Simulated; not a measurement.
Notes on Cs2PdCl4

```
Cs Pd Cl
1.0
     7.27487   -0.03928    0.00157
    -0.03928    7.18779   -0.12362
     0.00099   -0.07800    4.56542
Cs Pd Cl
2 1 4
Direct
  0.01692 0.50100 0.48822
  0.49613 0.00472 0.51472
  0.98836 0.99902 0.99701
  0.21224 0.22980 0.99852
  0.77740 0.21385 0.99257
  0.76608 0.77300 0.97165
  0.23434 0.77899 0.01127
```

Single point with a composed functional ({exchange: {pbe: {weight: 1.0, kappa: 0.927, mu: 0.143}}, correlation: {pbe: {weight: 1.0, beta: 0.0488}}}), no spin polarisation. Cutoff 420 eV, PAW datasets, 3×3×4 Γ-centred k mesh, methfessel-paxton filling (width 0.1443 eV).

- Charges: Bader charges in e: Cs +0.84, Pd +0.54, Cl -0.60 to -0.52. In the mean Cs gives up most and Cl takes most.
- Band edges: Within 0.7 eV of the edges, the states project mainly on Pd d (62 %) and Cl p (35 %) below the gap and on Cl p (52 %) and Pd d (42 %) above it.
- Stress: The pressure is 1.7 GPa (compression positive), so with the atoms held at these fractions the cell would first expand; the forces are large, so a full relaxation may end otherwise. The principal stresses 1.2, 1.6, 2.4 GPa differ, so its shape would change too.
- Forces: The largest is on Pd3: 1.77 eV/Å, components (1.55, -0.86, -0.03). It makes 164° with the line to a nearest neighbour, Cl5 at 2.19 Å, pointing away from it.
- Contacts: Pd–Cl at 2.19 Å: least valence density 0.80 e/Å³ and ELF 0.36 there. Cs–Cl at 3.25 Å: least valence density 0.12 e/Å³ and ELF 0.08 there, a closed-shell (ionic or weak) contact. These are pseudo-fields; inside the PAW spheres they differ from the all-electron ones.
- Electronic structure: The gap on the k mesh is 1.94 eV; the mesh may miss the band edges, so the true gap of this level can be smaller.

Origin: a strained cell with displaced atoms, so it need not be a known compound. Caveats: the exchange-correlation potential is rough where the density is thin; an odd or shifted mesh can miss the band edges, so this level's true gap may be smaller; atoms or cell far from equilibrium; forces of this functional can be a tenth off on these datasets.

Cost: the run behind this (7 atoms in its input) took 83 s on one thread (processor not recorded). The program was a development build.
